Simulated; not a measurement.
Li: the change of pressure with volume per atom

Equation of state of a cubic crystal from periodic Kohn-Sham density functional theory without spin; pressure corrected for the finite basis. The results are calculated, by a development build.

Cell of the first row (space group Fm-3m, No. 225):
```
Li
1.0
      0.0000     2.1179     2.1179
      2.1179     0.0000     2.1179
      2.1179     2.1179     0.0000
Li
1
Direct
  0.00000 0.00000 0.00000
```

Settings of every row: formula Li; structure type fcc; functional PBE; spin treatment none; k mesh 43x43x43; occupation method fermi-dirac; occupation width 0.061225619 eV; wave cutoff 420 eV; datasets soft-1 PAW; density cutoff ratio 4.

Limits: a cubic model structure, not a phase known at ambient conditions.

| row | volume per atom (Å³) | pressure (GPa) | energy above lowest point (meV/atom) |
| --- | --- | --- | --- |
| 1 | 19 | 0.947 | 3.42 |
| 2 | 19.404 | 0.603 | 1.47 |
| 3 | 19.809 | 0.287 | 0.36 |
| 4 | 20.213 | ? | ? |
| 5 | 20.617 | -0.267 | 0.34 |
| 6 | 21.021 | -0.51 | 1.33 |
| 7 | 21.426 | -0.733 | 2.9 |

Question: what pressure should row 4 give?

Worked fit of pressure. Take u = (V_r/V)^(2/3) − 1 with V_r = 20.213 Å³ an atom, which is twice the finite (Eulerian) strain; such expansions in the strain, on which the Birch-Murnaghan equation of state is built, carry the rest volume and the bulk modulus. The shown rows have u = 0.04212, 0.02761, 0.01355, -0.01311, -0.02579, -0.03811. Least squares give pressure = −0.0021 + 20.77 × u + 41.78 × u² GPa; a straight line predicts inner rows, each left out in turn, worse (root mean square 0.025 against 0.00023 GPa). All shown rows lie on it to the printed digit. The pressure vanishes at u = 0.0001, or V = 20.21 Å³ an atom, and there the bulk modulus at fixed shape and fractions is B = −V dP/dV = (2/3)(1 + u) dP/du = 13.9 GPa. The withheld row has u = 0, so the fit gives −0.0021 + 20.77 × (0) + 41.78 × (0)² = -0.002 GPa.

The calculation gave -0.002 GPa. The fit meets it to the printed digit.

The other values of row 4: energy above lowest point 0 meV/atom.
